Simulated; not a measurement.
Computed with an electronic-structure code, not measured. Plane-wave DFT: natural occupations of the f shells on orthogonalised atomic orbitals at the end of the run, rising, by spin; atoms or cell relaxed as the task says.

```
cell
1.0
     0.0000    0.0000   -7.3941
     7.3941    0.0000    0.0000
     0.0000   -7.3941    0.0000
Gd La Mg
3 1 12
Direct
  0.9994 0.9969 0.9978
  0.0027 0.5009 0.5033
  0.5039 0.5023 0.0014
  0.5031 0.0004 0.4971
  0.9967 0.4967 0.9968
  0.0014 0.9971 0.4986
  0.5022 0.9992 0.9996
  0.4971 0.5002 0.5017
  0.2530 0.2487 0.2492
  0.2543 0.7545 0.7488
  0.7509 0.7494 0.2499
  0.7503 0.2508 0.7478
  0.7494 0.7494 0.7491
  0.7479 0.2485 0.2526
  0.2443 0.2505 0.7491
  0.2507 0.7534 0.2483
```

Starting moments (μB): Gd number 1 7, Gd number 2 7, Gd number 3 7; others 0.

cell charge: 0 e
spin: collinear
scf start: atoms
lower state search: off
functional: PBE
wave cutoff: 420 eV
k mesh: 4, 4, 4
k shift: 0, 0, 0 mesh steps
gaussian smearing: 0.05 eV
task: relax cell and atoms

**Question.** How are the f shells occupied at the end?

**Answer.** 

| shell atom | shell element | shell spin | shell occupation 1 (e) | shell occupation 2 (e) | shell occupation 3 (e) | shell occupation 4 (e) | shell occupation 5 (e) | shell occupation 6 (e) | shell occupation 7 (e) |
| --- | --- | --- | --- | --- | --- | --- | --- | --- | --- |
| 1 | Gd | up | 1 | 1 | 1 | 1 | 1 | 1 | 1 |
| 1 | Gd | down | 0 | 0.01 | 0.01 | 0.01 | 0.04 | 0.04 | 0.04 |
| 2 | Gd | up | 1 | 1 | 1 | 1 | 1 | 1 | 1 |
| 2 | Gd | down | 0 | 0.01 | 0.01 | 0.01 | 0.04 | 0.04 | 0.04 |
| 3 | Gd | up | 1 | 1 | 1 | 1 | 1 | 1 | 1 |
| 3 | Gd | down | 0 | 0.01 | 0.01 | 0.01 | 0.04 | 0.04 | 0.04 |

Caveats: Gd without a U keeps its half-filled shell, but its 4f levels lie too near the Fermi level; occupations loosely converged; open f or d shells may hold a state above the lowest.

Time and hardware: the PBE cell relaxation behind this (16 atoms in its input) took 5.7 min of wall time on 8 threads of AMD EPYC 7R43 (Zen 3), with a peak memory of 3.8 GiB. Launch command: `dft run input.yaml --threads 8 --pin off --max-ram 14336MiB --backend cpu --events-out ev --progress --plain --runs-dir out`. The host was shared with other jobs. The program was a development build.
